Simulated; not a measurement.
## Cl started on an O site in α-quartz SiO2, 72 atoms, charge +2

All numbers come from an electronic-structure code (PAW, plane waves, no spin–orbit coupling) at the single k point (¼, ¼, ¼) without its symmetry partners. The atoms were relaxed with PBEsol in a fixed cell; other functionals are single points on those atoms unless said otherwise. The valence top and gap of the host come from its small cell on a dense mesh, with the band extrema sought between the mesh points, lined up by the mean potential, PBEsol gap 5.72 eV, r²SCAN gap 6.49 eV. The charge correction uses an assumed dielectric constant of 4.5.

Relaxed structure:

```cif
data_structure
_symmetry_space_group_name_H-M 'P 1'
_symmetry_Int_Tables_number 1
_cell_length_a 9.9016
_cell_length_b 9.9016
_cell_length_c 10.8859
_cell_angle_alpha 90.000
_cell_angle_beta 90.000
_cell_angle_gamma 120.000
_cell_volume 924.29
loop_
_atom_site_label
_atom_site_type_symbol
_atom_site_fract_x
_atom_site_fract_y
_atom_site_fract_z
_atom_site_occupancy
Si1 Si 0.23125 0.99774 0.16473 1
Si2 Si 0.23612 0.00032 0.66869 1
Si3 Si 0.23671 0.49830 0.16574 1
Si4 Si 0.21921 0.50573 0.67383 1
Si5 Si 0.72703 0.99644 0.16583 1
Si6 Si 0.73824 0.00058 0.66792 1
Si7 Si 0.74396 0.50007 0.15762 1
Si8 Si 0.73947 0.49988 0.66522 1
Si9 Si 0.99633 0.23078 0.32846 1
Si10 Si 0.00099 0.23235 0.83769 1
Si11 Si 0.99709 0.73364 0.33096 1
Si12 Si 0.99996 0.73461 0.83405 1
Si13 Si 0.51755 0.22154 0.31254 1
Si14 Si 0.50484 0.23587 0.83327 1
Si15 Si 0.49518 0.73390 0.33602 1
Si16 Si 0.49826 0.73450 0.83231 1
Si17 Si 0.27028 0.26661 0.99839 1
Si18 Si 0.23258 0.26001 0.51015 1
Si19 Si 0.26599 0.76495 0.00135 1
Si20 Si 0.25926 0.76675 0.50155 1
Si21 Si 0.76591 0.26143 0.00126 1
Si22 Si 0.76977 0.26289 0.50025 1
Si23 Si 0.75992 0.76181 0.99776 1
Si24 Si 0.76514 0.76594 0.50008 1
O1 O 0.20855 0.13472 0.10594 1
O2 O 0.20249 0.13376 0.61240 1
O3 O 0.20839 0.63291 0.10792 1
O4 O 0.19551 0.64189 0.61413 1
O5 O 0.69690 0.13270 0.11178 1
O6 O 0.71025 0.13495 0.60912 1
O7 O 0.70559 0.62911 0.10396 1
O8 O 0.71015 0.63402 0.60677 1
O9 O 0.35925 0.06818 0.27777 1
O10 O 0.36976 0.07449 0.77316 1
O11 O 0.36505 0.57015 0.27562 1
O12 O 0.36204 0.57537 0.77081 1
O13 O 0.86196 0.06936 0.27043 1
O14 O 0.87210 0.07150 0.77315 1
O15 O 0.86352 0.57002 0.27251 1
O16 O 0.87165 0.57263 0.77108 1
O17 O 0.43353 0.29413 0.94170 1
O18 O 0.41976 0.78741 0.44476 1
O19 O 0.42774 0.79451 0.94024 1
O20 O 0.93124 0.29206 0.43963 1
O21 O 0.92608 0.27499 0.95264 1
O22 O 0.92526 0.79432 0.43713 1
O23 O 0.92344 0.79314 0.93848 1
O24 O 0.12713 0.19536 0.38974 1
O25 O 0.14314 0.21101 0.88789 1
O26 O 0.13048 0.70635 0.39236 1
O27 O 0.13293 0.70681 0.89572 1
O28 O 0.63887 0.19487 0.38958 1
O29 O 0.63888 0.20620 0.89098 1
O30 O 0.63035 0.70746 0.39555 1
O31 O 0.62819 0.69956 0.89067 1
O32 O 0.07396 0.36264 0.22317 1
O33 O 0.06116 0.37341 0.73817 1
O34 O 0.06900 0.86386 0.22277 1
O35 O 0.07468 0.86717 0.72786 1
O36 O 0.58184 0.35070 0.20720 1
O37 O 0.57741 0.36694 0.72570 1
O38 O 0.56609 0.86608 0.22947 1
O39 O 0.57544 0.86771 0.72685 1
O40 O 0.29875 0.42858 0.05879 1
O41 O 0.25908 0.42227 0.56099 1
O42 O 0.29655 0.92762 0.06140 1
O43 O 0.29218 0.93343 0.55561 1
O44 O 0.80917 0.43289 0.05178 1
O45 O 0.79159 0.42475 0.55438 1
O46 O 0.78096 0.92113 0.05749 1
O47 O 0.79618 0.92882 0.55941 1
Cl1 Cl 0.46809 0.35376 0.44733 1
```

Chemical potentials μ are those of reference phases of the elements at zero temperature by the same functional (the usual solids, diamond for C, grey Sn, and the molecules H2, N2, O2, F2, Cl2, Br2 and S8).

| functional | E(defect) − E(host) − Σ nμ + q·E_VBM (eV) | monopole (eV) | alignment (eV) | formation energy at E_F = VBM (eV) | moment (μB) | wall time, shared host |
| --- | --- | --- | --- | --- | --- | --- |
| PBEsol | 0.70 | 1.86 | -0.20 | 2.36 | 1.0 | 78 s on NVIDIA H100 (relaxation) |

Q: Estimate the formation energy and moment that r²SCAN gives on these atoms.

A: 2.22 eV at E_F = VBM (0.55 eV before the monopole term 1.86 eV and the alignment -0.19 eV), moment 1.0 μB.

r²SCAN one-electron levels near the gap (the ten most localised at most), from the host's valence top, not corrected for the charge's images:

```tsv
level (eV)	spin	filling	atoms sharing it	element of the atom with most weight
-0.15	up	1.00	27.4	spread
-0.13	up	1.00	31.1	spread
-0.09	up	1.00	27.9	spread
-0.08	down	1.00	27.5	spread
-0.08	down	1.00	28.1	spread
-0.04	down	1.00	30.9	spread
-0.02	down	1.00	26.8	spread
0.02	down	1.00	30.1	spread
0.09	up	1.00	29.3	spread
0.11	up	1.00	27.9	spread
```

The charge may sit partly in a band of the host, at the cell's one k point and not at the band edge; then the formation energy is too high and the charge correction doesn't apply as it stands.

PBEsol tends to spread a hole over several anions where a hybrid would trap it on one, and single points on PBEsol atoms lack that distortion.

All elements are taken at their own reference at once; growth conditions shift these energies, within the limits that competing phases set.

One k point and a cell of this size can leave errors of several tenths of an eV in such numbers.
